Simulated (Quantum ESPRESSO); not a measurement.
# hBN, 2 layers, AA' stacking, stepped through the field along the normal, part 2 of 4

Aim: how the results for hBN, 2 layers, AA' stacking change with the field along the normal.

Quantum ESPRESSO 7.5; plane-wave DFT, PBE, GBRV ultrasoft pseudopotentials.

So far. Step 2 (Variable-cell relaxation of the reference):  The last row is no step: it is a fresh SCF in the final cell with a new plane-wave basis, +0 meV from the row before.

### 3. SCF with pw.x, 0 V/Å

The self-consistent run of this member.

Level of this step: plane-wave DFT, PBE, GBRV ultrasoft pseudopotentials (Quantum ESPRESSO 7.5).

Input file m0.scf.in:

```
&control
  prefix = 'm0.scf'
  outdir = './out'
  pseudo_dir = './pseudo'
  calculation = 'scf'
  tprnfor = .true.
  tefield = .true.
  dipfield = .true.
/
&system
  ibrav = 0
  nat = 4
  ntyp = 2
  ecutwfc = 40
  ecutrho = 200
  occupations = 'smearing'
  smearing = 'fd'
  degauss = 0.002
  edir = 3
  emaxpos = 0.97
  eopreg = 0.04
  eamp = 0.0
  nbnd = 14
/
&electrons
  conv_thr = 1e-09
  mixing_beta = 0.4
  electron_maxstep = 120
  mixing_mode = 'plain'
/
ATOMIC_SPECIES
  N   14.0070  n_pbe_v1.2.uspp.F.UPF
  B   10.8100  b_pbe_v1.4.uspp.F.UPF
CELL_PARAMETERS angstrom
  2.50673188100000 0.00000000000000 0.00000000000000
  -1.25336594100000 2.17089349000000 0.00000000000000
  0.00000000000000 0.00000000000000 20.20000000000000
ATOMIC_POSITIONS crystal
  N   0.666666666700 0.333333333300 0.416553745500
  B   0.333333333300 0.666666666700 0.416629914100
  N   0.333333333300 0.666666666700 0.583446254500
  B   0.666666666700 0.333333333300 0.583370085900
K_POINTS automatic
  12 12 1 0 0 0
```

Run with:

```sh
OMP_NUM_THREADS=1 mpirun -n 2 pw.x -nk 2 -in m0.scf.in > m0.scf.out
```

What it wrote:

```text
[banner, memory and clock lines left out]
Program PWSCF v.7.5 starts
[citation notice left out]

[...]
bravais-lattice index     =            0
     lattice parameter (alat)  =       4.7370  a.u.
     unit-cell volume          =     741.8129 (a.u.)^3
     number of atoms/cell      =            4
     number of atomic types    =            2
     number of electrons       =        16.00
     number of Kohn-Sham states=           14
     kinetic-energy cutoff     =      40.0000  Ry
     charge density cutoff     =     200.0000  Ry
     scf convergence threshold =      1.0E-09
     mixing beta               =       0.4000
     number of iterations used =            8  plain     mixing
     Exchange-correlation=  SLA  PW   PBX  PBC
                           (   1   4   3   4   0   0   0)

[...]
PseudoPot. # 1 for N  read from file:
     ./pseudo/n_pbe_v1.2.uspp.F.UPF
     Pseudo is Ultrasoft + core correction, Zval =  5.0
     Generated by new atomic code, or converted to UPF format
     Using radial grid of  729 points,  4 beta functions with:
                l(1) =   0
                l(2) =   0
                l(3) =   1
                l(4) =   1
     Q(r) pseudized with  8 coefficients,  rinner =    0.900   0.900   0.900

     PseudoPot. # 2 for B  read from file:
     ./pseudo/b_pbe_v1.4.uspp.F.UPF
     Pseudo is Ultrasoft + core correction, Zval =  3.0
     Generated by new atomic code, or converted to UPF format
     Using radial grid of  781 points,  4 beta functions with:
                l(1) =   0
                l(2) =   0
                l(3) =   1
                l(4) =   1
     Q(r) pseudized with  8 coefficients,  rinner =    1.100   1.100   1.100

     atomic species   valence    mass     pseudopotential
     N                 5.00    14.00700     N ( 1.00)
     B                 3.00    10.81000     B ( 1.00)

     No symmetry found

[...]
number of k points=    74  Fermi-Dirac smearing, width (Ry)=  0.0020
[...]
Dense  grid:    35583 G-vectors     FFT dimensions: (  24,  24, 180)

     Smooth grid:    25509 G-vectors     FFT dimensions: (  20,  20, 160)

     Initial potential from superposition of free atoms

     starting charge      15.9994, renormalised to      16.0000

     negative rho (up, down):  3.930E-05 0.000E+00

     Adding external electric field

     Computed dipole along edir(3) :
        Dipole               -0.0000 Ry au,         -0.0000 Debye
        Dipole field         -0.0000 Ry au,

        Potential amp.        0.0000 Ry
        Total length         36.6456 bohr

     Starting wfcs are   16 randomized atomic wfcs

     per-process dynamical memory:    47.9 Mb

     Self-consistent Calculation

     iteration #  1     ecut=    40.00 Ry     beta= 0.40
     Davidson diagonalization with overlap
     ethr =  1.00E-02,  avg # of iterations =  4.9

     negative rho (up, down):  5.512E-05 0.000E+00

     Adding external electric field

     Computed dipole along edir(3) :
        Dipole                0.0000 Ry au,          0.0000 Debye
        Dipole field          0.0000 Ry au,

        Potential amp.       -0.0000 Ry
        Total length         36.6456 bohr

     total energy              =     -53.33495914 Ry
     estimated scf accuracy    <       0.78099922 Ry

     iteration #  2     ecut=    40.00 Ry     beta= 0.40
[...]
negative rho (up, down):  1.152E-04 0.000E+00

[...]
Dipole                0.0000 Ry au,          0.0000 Debye
[...]
total energy              =     -53.44164348 Ry
     estimated scf accuracy    <       0.05476588 Ry

     iteration #  3     ecut=    40.00 Ry     beta= 0.40
[...]
negative rho (up, down):  1.976E-04 0.000E+00

[...]
Dipole                0.0000 Ry au,          0.0000 Debye
[...]
total energy              =     -53.44058056 Ry
     estimated scf accuracy    <       0.01464629 Ry

     iteration #  4     ecut=    40.00 Ry     beta= 0.40
[...]
negative rho (up, down):  2.185E-04 0.000E+00

[...]
Dipole               -0.0000 Ry au,         -0.0000 Debye
[...]
total energy              =     -53.44240319 Ry
     estimated scf accuracy    <       0.00057986 Ry

     iteration #  5     ecut=    40.00 Ry     beta= 0.40
[...]
negative rho (up, down):  2.428E-04 0.000E+00

[...]
Dipole                0.0000 Ry au,          0.0000 Debye
[...]
total energy              =     -53.44251378 Ry
     estimated scf accuracy    <       0.00009164 Ry

     iteration #  6     ecut=    40.00 Ry     beta= 0.40
[...]
negative rho (up, down):  2.521E-04 0.000E+00

[...]
Dipole               -0.0000 Ry au,         -0.0000 Debye
[...]
total energy              =     -53.44251825 Ry
     estimated scf accuracy    <       0.00000407 Ry

     iteration #  7     ecut=    40.00 Ry     beta= 0.40
[...]
negative rho (up, down):  2.576E-04 0.000E+00

[...]
Dipole                0.0000 Ry au,          0.0000 Debye
[...]
total energy              =     -53.44251906 Ry
     estimated scf accuracy    <       0.00000014 Ry

     iteration #  8     ecut=    40.00 Ry     beta= 0.40
[...]
negative rho (up, down):  2.609E-04 0.000E+00

[...]
Dipole               -0.0000 Ry au,         -0.0000 Debye
[...]
total energy              =     -53.44251912 Ry
     estimated scf accuracy    <       0.00000011 Ry

     iteration #  9     ecut=    40.00 Ry     beta= 0.40
[...]
negative rho (up, down):  2.661E-04 0.000E+00

[...]
Dipole                0.0000 Ry au,          0.0000 Debye
[...]
End of self-consistent calculation

          k = 0.0000 0.0000 0.0000 (  3173 PWs)   bands (ev):

   -20.0655 -19.9335  -8.0740  -7.0948  -3.7194  -3.7194  -3.7034  -3.7034
     2.3988   2.8722   3.3334   4.5137   4.7998   6.5178

          k = 0.0000 0.0962 0.0000 (  3173 PWs)   bands (ev):

   -19.9313 -19.8014  -7.8914  -6.9211  -4.2747  -4.2614  -3.9781  -3.9603
     2.6296   3.0879   3.5578   4.7297   5.0117   6.6645

[...]
the Fermi energy is    -0.4712 ev

!    total energy              =     -53.44251915 Ry
     estimated scf accuracy    <          9.4E-10 Ry
     smearing contrib. (-TS)   =       0.00000000 Ry
     internal energy E=F+TS    =     -53.44251915 Ry

     The total energy is F=E-TS. E is the sum of the following terms:
     one-electron contribution =    -535.27298708 Ry
     hartree contribution      =     271.79511497 Ry
     xc contribution           =     -16.95033112 Ry
     ewald contribution        =     226.98568408 Ry
     electric field correction =       0.00000000 Ry

     convergence has been achieved in   9 iterations

     negative rho (up, down):  2.661E-04 0.000E+00

     Forces acting on atoms (cartesian axes, Ry/au):

     atom    1 type  1   force =     0.00000002    0.00000001   -0.00143827
     atom    2 type  2   force =     0.00000006    0.00000000   -0.00188705
     atom    3 type  1   force =    -0.00000003    0.00000001    0.00143836
     atom    4 type  2   force =    -0.00000004   -0.00000003    0.00188696

     Total force =     0.003355     Total SCF correction =     0.000015

[...]
```

Wall time 34 s (2 MPI ranks of Arm Neoverse N1, shared host); peak memory 0.2 GiB; 67 s of CPU time.

Numbers from this step:

```
free energy                          : -727.1225 eV
Fermi energy                         : -0.4712 eV
dipole along the normal              : 0 e·Å
valence top, on the run's zero       : -2.387 eV
conduction bottom, on the run's zero : 2.135 eV
gap by band count                    : 4.522 eV
```

### 4. Potential by pp.x, 0 V/Å

plot_num = 11 writes the bare and Hartree potential, from which vacuum levels or, in a crystal, the mean potential are read.

Input file m0.pot.in:

```
&inputpp
  prefix = 'm0.scf'
  outdir = './out'
  filplot = 'm0.pot.dat'
  plot_num = 11
/
```

Run with:

```sh
OMP_NUM_THREADS=1 mpirun -n 2 pp.x -in m0.pot.in > m0.pot.out
```

What it wrote:

```text
[banner, memory and clock lines left out]
Program POST-PROC v.7.5 starts

          URL

     ./out/m0.scf.save/

     IMPORTANT: XC functional enforced from input :
     Exchange-correlation= PBE
                           (   1   4   3   4   0   0   0)
     Any further DFT definition will be discarded
     Please, verify this is what you really want

     negative rho (up, down):  2.661E-04 0.000E+00

     Adding external electric field

     Computed dipole along edir(3) :
        Dipole                0.0000 Ry au,          0.0000 Debye
        Dipole field          0.0000 Ry au,

        Potential amp.       -0.0000 Ry
        Total length         36.6456 bohr

     Calling punch_plot, plot_num =  11

     Adding external electric field

     Computed dipole along edir(3) :
        Dipole                0.0000 Ry au,          0.0000 Debye
        Dipole field          0.0000 Ry au,

        Potential amp.       -0.0000 Ry
        Total length         36.6456 bohr

     Writing data to file  m0.pot.dat
     Message from routine chdens:
     namelist plot not found or invalid, exiting
```

Run time: 1 s. Hardware: 2 MPI ranks; peak memory 0.09 GiB; 1.8 s of CPU time.

Numbers from this step:

```
slope of the potential above                                          : -5.29e-6 eV/Å
upper vacuum line continued to the top atoms, over the valence top    : 5.863 eV
slope of the potential below                                          : -1.96e-6 eV/Å
lower vacuum line continued to the bottom atoms, over the valence top : 5.863 eV
vacuum level at the upper face over the valence top of the mesh       : 5.863 eV
vacuum level at the lower face over the valence top of the mesh       : 5.863 eV
```

Electrostatic potential energy of an electron, with the sawtooth; zero at the highest filled level of the SCF mesh. Table of potential energy, planar mean by z:

```
z (Å)  potential energy, planar mean (eV)
  0.0                                5.86
  0.5                                5.86
  1.0                                5.86
  1.5                                5.86
  2.0                                5.86
  2.5                                5.86
  3.0                                5.86
  3.5                                5.86
  4.0                                5.86
  4.5                                5.86
  5.0                                5.86
  5.5                                5.86
  6.0                                5.84
  6.5                                5.76
  7.0                                5.32
  7.5                                2.90
  8.0                               -10.2
  8.5                               -24.4
  9.0                               -3.22
  9.5                                4.12
 10.0                                5.37
 10.5                                4.92
 11.0                                1.24
 11.5                               -16.9
 12.0                               -20.3
 12.5                             -0.0132
 13.0                                4.79
 13.5                                5.67
 14.0                                5.83
 14.5                                5.86
 15.0                                5.86
 15.5                                5.86
 16.0                                5.86
 16.5                                5.86
 17.0                                5.86
 17.5                                5.86
 18.0                                5.86
 18.5                                5.86
 19.0                                5.86
 19.5                                5.86
 20.0                                5.86
```

(Part 2 of 4 ends here.)

[Logs are printed without paths, hosts, clocks, repeated set-up lines and the standing remarks that a program may print on its own settings, such as how far it seeks lower states.]

[Hosts, paths, dates, database ids (printed as entryN), source tags and the programs' standing remarks are cut or masked in the printed files.]

[Maps of the electrostatic potential energy from the unnamed code leave out the sawtooth potential of an applied field or a dipole correction, so their vacuum need not be flat; planar profiles and work functions include it.]
